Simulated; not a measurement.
# RbPd (P1): convergence with k mesh

Aim: find how far k mesh must go before the results for RbPd settle, at PBE. This setting moves, with any that are tied to it; all else stays.

Program: an electronic-structure code. These are calculated values, not measurements. Logs are shortened: lines on timing, memory, paths and dates and some standing lists are left out, and cuts for length are marked.

## 1. The cell of the first run

The typed cell holds 2 atoms: a = 4.405 Å, b = 4.405 Å, c = 4.405 Å, α = 60.00°, β = 60.00°, γ = 60.00°.

The cell was built by a generator and needn't be a form met in nature.

The cell isn't the ideal one: atoms moved at random, drawn with an rms of 0.05 Å.

## 2. With k mesh 2 × 2 × 2

input.yaml reads:

```yaml
crystal:
  lattice:
    - [0.0, 3.11489902, 3.11489902]
    - [3.11489902, 0.0, 3.11489902]
    - [3.11489902, 3.11489902, 0.0]
  atoms:
    - { symbol: Rb, position: [0.498879, 0.505389, 0.491179] }
    - { symbol: Pd, position: [0.002569, -0.007217, -0.000703] }
hamiltonian:
  xc: pbe
  pseudopotentials: { kind: paw }
kpoints:
  mp_grid: { grid: [2, 2, 2] }
scf:
  occupations: { method: gaussian, width: 0.1 }
output:
  forces: true
  stress: true
  eigenvalues: true
```

Potentials or basis: built-in PAW.

The run is started by

```sh
$ dft run input.yaml --threads 2 --pin off --max-ram 5632MiB --backend cpu --events-out ev --progress --plain --runs-dir out
```

Log:

```text
Warning: RAYON_NUM_THREADS=2 ignored (pool sized by the plan → 2); use --threads N
Engine: dft, x86_64-unknown-linux-gnu
Pseudopotentials: kind: paw
Pseudopotential: Rb, paw, valence charge 9, recommended cutoff 420 eV (normal), Rb.paw
Pseudopotential: Pd, paw, valence charge 18, recommended cutoff 420 eV (normal), Pd.paw
Functional definition: PBE
  parameter kappa = 0.804
  parameter beta = 0.06672455060314922
  exchange = pbe_x(kappa = kappa, mu = beta*pi^2/3)
  correlation = pbe_c(beta = beta)
Crystal: 2 atoms, lattice volume = 60.445 Å³
Basis set: ecut = 420 eV, 1243 PW (Γ), exchange–correlation on 60×60×60 points (8 copies of the dense FFT grid, shifted against one another)
Bands: 18, of which v1, the nominal top of the filled ones, is band 14 counted from 1 (13 counted from 0)
Symmetry: 1 space group operations
Space group: P1 (ITA 1), of the structure as read, at distance tolerance 3.9e-5 Å
k-points: 8
Non-local potential: Rb, projectors of the file, l = 0: 3, l = 1: 2, l = 2: 2
Non-local potential: Pd, projectors of the file, l = 0: 2, l = 1: 2, l = 2: 2, l = 3: 1
PAW form: soft (Blöchl's): semilocal exchange-correlation on the pseudo side does not see the compensation charge
PAW one-centre angular grid: Rb, 110 points (default); XC on 64 Gauss nodes
PAW one-centre angular grid: Pd, 590 points (default); XC on 64 Gauss nodes
Initial density: superposition of atomic densities (neutral atoms: chi_scale 0, normalization atom), corrected by the library's trained network
Initial wavefunctions: pseudopotential atomic-orbital guess
Functional: x = pbe(κ = 0.804, μ = 0.2195149727645171), c = pbe(β = 0.06672455060314922)
SCF iter   1: F=—  HF=-10238.597308 eV  |F-HF|=—  |Δ(HF+E_count)|=         —  Δρ=7.97e-3  dr2=7.08e-2  ethr=1.77e-3  ⟨swp⟩=5.9  Hψ=737  notcnv=0
preconditioner: auto → none  [insulator: Δε(μ)=0.760 eV  Ē_g=9.156 eV  σ=0.100 eV  W_gap=1.00  n_scr=14 (ndim 8)  ℏωp=19.7 eV  f_vac=0.010  D(μ)=0.00/eV (n_scr^D=0)  ε∞_Penn≈5.6]
SCF iter   2: F=—  HF=-10238.605773 eV  |F-HF|=—  |Δ(HF+E_count)|=   8.47e-3  Δρ=9.83e-3  dr2=6.29e-2  ethr=2.62e-4  ⟨swp⟩=2.1  Hψ=286  notcnv=0
SCF iter   3: F=—  HF=-10238.592563 eV  |F-HF|=—  |Δ(HF+E_count)|=   1.32e-2  Δρ=1.86e-3  dr2=3.28e-3  ethr=2.33e-4  ⟨swp⟩=2.0  Hψ=201  notcnv=0
SCF iter   4: F=—  HF=-10238.594295 eV  |F-HF|=—  |Δ(HF+E_count)|=   1.73e-3  Δρ=4.28e-4  dr2=1.56e-4  ethr=1.21e-5  ⟨swp⟩=2.6  Hψ=236  notcnv=0
SCF iter   5: F=—  HF=-10238.594352 eV  |F-HF|=—  |Δ(HF+E_count)|=   5.69e-5  Δρ=6.97e-5  dr2=2.35e-6  ethr=5.78e-7  ⟨swp⟩=2.0  Hψ=188  notcnv=0
SCF iter   6: F=—  HF=-10238.594360 eV  |F-HF|=—  |Δ(HF+E_count)|=   8.07e-6  Δρ=3.52e-5  dr2=8.08e-7  ethr=8.72e-9  ⟨swp⟩=2.0  Hψ=212  notcnv=0
SCF iter   7: F=-10238.594360 eV  HF=-10238.594360 eV  |F-HF|=8.79e-9  |Δ(HF+E_count)|=   3.04e-8  Δρ=5.79e-6  dr2=1.60e-8  ethr=3.70e-10  ⟨swp⟩=4.1  Hψ=663  notcnv=0
SCF 1 converged in 7 iterations: F = -10238.594360 eV  dr2 = 1.60e-8
SCF converged after 7 iterations
Free energy (F): -10238.594360 eV
Harris-Foulkes:  -10238.594360 eV  (|F-HF|=8.79e-9)
Internal energy: -10238.594360 eV  (E = F + TS)
E sigma→0 (E₀):  -10238.594360 eV
Entropy (-TS):   -0.000000 eV (-0.000 meV/atom)
Fermi energy:    8.210533 eV
--- Per-component energies (eV) ---
  E_band       = -373.657026
  E_kinetic    = 716.137049
  E_local      = -3483.096765  (includes V_loc(G=0)·N_el)
  E_nonlocal   = 392.667485
  E_hartree    = 1360.811013
  E_xc         = -299.521505
  E_vxc        = -348.702858  (∫ρ·V_xc dr)
  E_paw        = -6371.732609  (= ΣΔE_a)
  E_vpaw       = -372.285545  (= ΣTr[D̂ρ^β])
  E_aug_tail   = 0.000208  (compensation charges beyond the density's cutoff)
  E_ewald      = -2553.859236
  E_smearing   = -0.000000  (= −TS)
  E_closure    = -0.000000  (closes the sum)
  Σ components = -10238.594360   (vs F -10238.594360, Δ=0.00e0)
--- Forces (eV/Å), atoms counted from 1 ---
  atom   1  Rb    -0.01042640     0.02744915    -0.02072737
  atom   2  Pd     0.01051050    -0.02763129     0.02084246
  max |Σ_I F_I| component: 1.82e-4 eV/Å
--- Stress (GPa, compression-positive) ---
        2.634533       0.001951      -0.001475
        0.001951       2.648541       0.003867
       -0.001475       0.003867       2.641505
  P = ⅓ Tr σ = 2.6415 GPa (26.415 kbar)
--- Band table (eV; the first three rows and the last of 8) ---
  k-point 0: bands = ["-74.5313", "-40.3550", "-40.3548", "-40.3545", "-19.0256", "-3.0315", "-3.0308", "-3.0303", "5.2838", "6.4842", "6.4845", "6.4958", "6.4961", "6.4977", "14.4165", "14.4259", "14.4310", "16.3246"]
  k-point 1: bands = ["-74.5313", "-40.3558", "-40.3551", "-40.3547", "-18.9930", "-3.5155", "-3.1378", "-3.1366", "6.6400", "6.8545", "6.8548", "7.0909", "7.0922", "8.5947", "9.0849", "11.9662", "11.9675", "16.1536"]
  k-point 2: bands = ["-74.5313", "-40.3557", "-40.3551", "-40.3548", "-18.9930", "-3.5152", "-3.1379", "-3.1371", "6.6409", "6.8549", "6.8550", "7.0918", "7.0924", "8.5923", "9.0858", "11.9650", "11.9655", "16.1553"]
  k-point 7: bands = ["-74.5313", "-40.3559", "-40.3549", "-40.3548", "-18.9930", "-3.5158", "-3.1371", "-3.1369", "6.6394", "6.8542", "6.8547", "7.0907", "7.0917", "8.5964", "9.0843", "11.9664", "11.9695", "16.1546"]
```

Run time: 0.27 s. Hardware: 2 threads of AMD EPYC 9R45 (Zen 5), shared host; peak memory 0.34 GiB.

Results:

- Free energy: -10238.5944 eV
- Pressure: 2.6 GPa
- Largest force: 0.036 eV/Å

## 3. With k mesh 3 × 3 × 3

Changes to input.yaml since step 2:

```diff
@@ -12,3 +12,3 @@
 kpoints:
-  mp_grid: { grid: [2, 2, 2] }
+  mp_grid: { grid: [3, 3, 3] }
 scf:
```

Potentials or basis: built-in PAW.

The run is started by

```sh
$ dft run input.yaml --threads 2 --pin off --max-ram 5632MiB --backend cpu --events-out ev --progress --plain --runs-dir out
```

It took 0.4 s on 2 threads of AMD EPYC 9R45 (Zen 5), shared host; peak memory 0.36 GiB.

What came out:

```
Free energy            : -10238.9128 eV
Pressure               : 3.2 GPa
Largest force          : 0.069 eV/Å
Band gap on the k mesh : none (metal or under the smearing width)
```

## 4. With k mesh 4 × 4 × 4

Changes to input.yaml since step 3:

```diff
@@ -12,3 +12,3 @@
 kpoints:
-  mp_grid: { grid: [3, 3, 3] }
+  mp_grid: { grid: [4, 4, 4] }
 scf:
```

The run is started by

```sh
$ dft run input.yaml --threads 2 --pin off --max-ram 5632MiB --backend cpu --events-out ev --progress --plain --runs-dir out
```

Run time: 0.66 s. Hardware: 2 threads of AMD EPYC 9R45 (Zen 5), shared host; peak memory 0.39 GiB.

Results:

* Free energy: -10238.7279 eV
* Pressure: 3.9 GPa
* Largest force: 0.059 eV/Å
* Band gap on the k mesh: none (metal or under the smearing width)

## 5. With k mesh 5 × 5 × 5

Changes to input.yaml since step 4:

```diff
@@ -12,3 +12,3 @@
 kpoints:
-  mp_grid: { grid: [4, 4, 4] }
+  mp_grid: { grid: [5, 5, 5] }
 scf:
```

The run is started by

```sh
$ dft run input.yaml --threads 2 --pin off --max-ram 5632MiB --backend cpu --events-out ev --progress --plain --runs-dir out
```

Wall time 0.98 s (2 threads of AMD EPYC 9R45 (Zen 5), shared host); peak memory 0.42 GiB.

Results:

| Item | Value |
| --- | --- |
| Free energy | -10238.8242 eV |
| Pressure | 3.6 GPa |
| Largest force | 0.063 eV/Å |
| Band gap on the k mesh | none (metal or under the smearing width) |

## 6. With k mesh 7 × 7 × 7

Changes to input.yaml since step 5:

```diff
@@ -12,3 +12,3 @@
 kpoints:
-  mp_grid: { grid: [5, 5, 5] }
+  mp_grid: { grid: [7, 7, 7] }
 scf:
```

Potentials or basis: built-in PAW.

The run is started by

```sh
$ dft run input.yaml --threads 2 --pin off --max-ram 5632MiB --backend cpu --events-out ev --progress --plain --runs-dir out
```

Run time: 2.6 s. Hardware: 2 threads of AMD EPYC 9R45 (Zen 5), shared host; peak memory 0.5 GiB.

It converged, with:

```
Free energy            : -10238.8085 eV
Pressure               : 3.5 GPa
Largest force          : 0.064 eV/Å
Band gap on the k mesh : none (metal or under the smearing width)
```

## 7. With k mesh 8 × 8 × 8

Changes to input.yaml since step 6:

```diff
@@ -12,3 +12,3 @@
 kpoints:
-  mp_grid: { grid: [7, 7, 7] }
+  mp_grid: { grid: [8, 8, 8] }
 scf:
```

The run is started by

```sh
$ dft run input.yaml --threads 2 --pin off --max-ram 5632MiB --backend cpu --events-out ev --progress --plain --runs-dir out
```

It took 3.7 s on 2 threads of AMD EPYC 9R45 (Zen 5), shared host; peak memory 0.61 GiB.

It converged, with:

```
Free energy            : -10238.7920 eV
Pressure               : 3.4 GPa
Largest force          : 0.066 eV/Å
Band gap on the k mesh : none (metal or under the smearing width)
```

## 8. With k mesh 10 × 10 × 10

Changes to input.yaml since step 7:

```diff
@@ -12,3 +12,3 @@
 kpoints:
-  mp_grid: { grid: [8, 8, 8] }
+  mp_grid: { grid: [10, 10, 10] }
 scf:
```

The run is started by

```sh
$ dft run input.yaml --threads 2 --pin off --max-ram 5632MiB --backend cpu --events-out ev --progress --plain --runs-dir out
```

It took 7.3 s on 2 threads of AMD EPYC 9R45 (Zen 5), shared host; peak memory 0.83 GiB.

It converged, with:

* Free energy: -10238.7970 eV
* Pressure: 3.4 GPa
* Largest force: 0.066 eV/Å
* Band gap on the k mesh: none (metal or under the smearing width)

## 9. With k mesh 12 × 12 × 12

Changes to input.yaml since step 8:

```diff
@@ -12,3 +12,3 @@
 kpoints:
-  mp_grid: { grid: [10, 10, 10] }
+  mp_grid: { grid: [12, 12, 12] }
 scf:
```

Potentials or basis: built-in PAW.

The run is started by

```sh
$ dft run input.yaml --threads 2 --pin off --max-ram 5632MiB --backend cpu --events-out ev --progress --plain --runs-dir out
```

It took 13 s on 2 threads of AMD EPYC 9R45 (Zen 5), shared host; peak memory 1.1 GiB.

It converged, with:

```
Free energy            : -10238.7995 eV
Pressure               : 3.4 GPa
Largest force          : 0.066 eV/Å
Band gap on the k mesh : none (metal or under the smearing width)
```

## 10. Summary

```
      k mesh  energy less the tightest run, at zero smearing (meV/atom)  pressure (GPa)  largest force (eV/Å)  SCF cycles  CPU time (s)  peak memory (GiB)
   2 × 2 × 2                                                     100.41            2.64                 0.036           7          0.44               0.34
   3 × 3 × 3                                                     -56.32            3.17                 0.069           7           0.7               0.36
   4 × 4 × 4                                                      37.27            3.88                 0.059           7           1.2               0.39
   5 × 5 × 5                                                     -13.36            3.57                 0.063           6           1.9               0.42
   7 × 7 × 7                                                      -5.29            3.54                 0.064           8           5.1                0.5
   8 × 8 × 8                                                       4.19            3.42                 0.066           7           7.2               0.61
10 × 10 × 10                                                       1.42            3.44                 0.066           7            14               0.83
12 × 12 × 12                                                       0.00            3.43                 0.066           7            25                1.1
```

Against the tightest run, the pressure stays within 0.1 GPa from 8 × 8 × 8 on; the largest force stays within 0.005 eV/Å from 5 × 5 × 5 on. Not settled before the last step: the energy (to 1 meV/atom). Meshes of other sizes hit other points, so gaps and Fermi surfaces needn't settle smoothly. The tightest run that finished is the yardstick and may itself not be fully converged.
